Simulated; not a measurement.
The cell is an ordered 6-atom cell of B3SbAs2 on the zincblende lattice (I-4m2); cell and atoms were relaxed with r2SCAN. The symmetry is I-4m2 (No. 119, tetragonal); a = 3.491 Å, c = 14.867 Å in the conventional setting, 15.10 Å³ an atom. Around As lie 4 B at 2.10–2.11 Å; around B lie 4 As at 2.11 Å; around B lie 2 As at 2.10 Å and 2 Sb at 2.22 Å; around Sb lie 4 B at 2.22 Å.

```
As B Sb
1.0
    -1.74568    1.74568    7.43348
     1.74568   -1.74568    7.43348
     1.74568    1.74568   -7.43348
As B Sb
2 3 1
Direct
  0.17067 0.17067 0.00000
  0.82933 0.82933 0.00000
  0.75000 0.25000 0.50000
  0.40757 0.90757 0.50000
  0.09243 0.59243 0.50000
  0.50000 0.50000 0.00000
```

4 runs of the program on this cell differ in the functional (and in the settings that go with it). Levels are in eV from each run's valence top; v1 is the last filled band, c1 the first empty one.

Run A, mean stress -1.3 GPa (compression positive):

| point | v2 | v1 | c1 | c2 |
| --- | --- | --- | --- | --- |
| Γ | 0.00 | 0.00 | 1.52 | 1.55 |
| X | -4.41 | -4.28 | 1.61 | 1.95 |
| P | -4.74 | -4.42 | 2.24 | 2.41 |

Run B, mean stress -1.4 GPa (compression positive):

| point | v2 | v1 | c1 | c2 |
| --- | --- | --- | --- | --- |
| Γ | 0.00 | 0.00 | 2.18 | 2.21 |
| X | -4.46 | -4.34 | 2.28 | 2.61 |
| P | -4.81 | -4.47 | 2.91 | 3.09 |

Run C, mean stress +1.8 GPa (compression positive):

| point | v2 | v1 | c1 | c2 |
| --- | --- | --- | --- | --- |
| Γ | 0.00 | 0.00 | 0.91 | 0.95 |
| X | -4.02 | -3.90 | 1.05 | 1.31 |
| P | -4.34 | -4.03 | 1.63 | 1.79 |

Run D, mean stress 0.0 GPa (compression positive):

| point | v2 | v1 | c1 | c2 |
| --- | --- | --- | --- | --- |
| Γ | 0.00 | 0.00 | 1.04 | 1.11 |
| X | -4.26 | -4.14 | 1.18 | 1.53 |
| P | -4.58 | -4.26 | 1.80 | 1.96 |

Task: Match the runs to PBE, r2SCAN, HSE06, PBE0.

Result: A is HSE06, B is PBE0, C is PBE, D is r2SCAN. In order of the gap: PBE 0.85, r2SCAN 0.99, HSE06 1.44, PBE0 2.11 eV. The stress vanishes for r2SCAN, which relaxed the cell.

Simulation only: spin-unpolarised, and no claim that this is the phase found in nature.

Spin-orbit coupling is left out, which matters wherever the heavy atoms make up the band edges.

The program warns that its thresholds are loose for a hybrid's stress.

Wall time of the runs with 6 atoms in the input: PBE band structure, 17 s; r2SCAN single point, 32 s; PBE relaxation, 51 s; r2SCAN relaxation, 69 s; HSE06 single point, 4.6 min; PBE0 single point, 4.7 min. They ran on 4 threads of Arm Neoverse V2. Launch command: `dft run input.yaml --threads 4 --pin off --max-ram 6451MiB --backend cpu --events-out ev --progress --plain --runs-dir out`. This isn't a like-for-like benchmark. The hosts were shared, so the times are rough. The program was a development build.
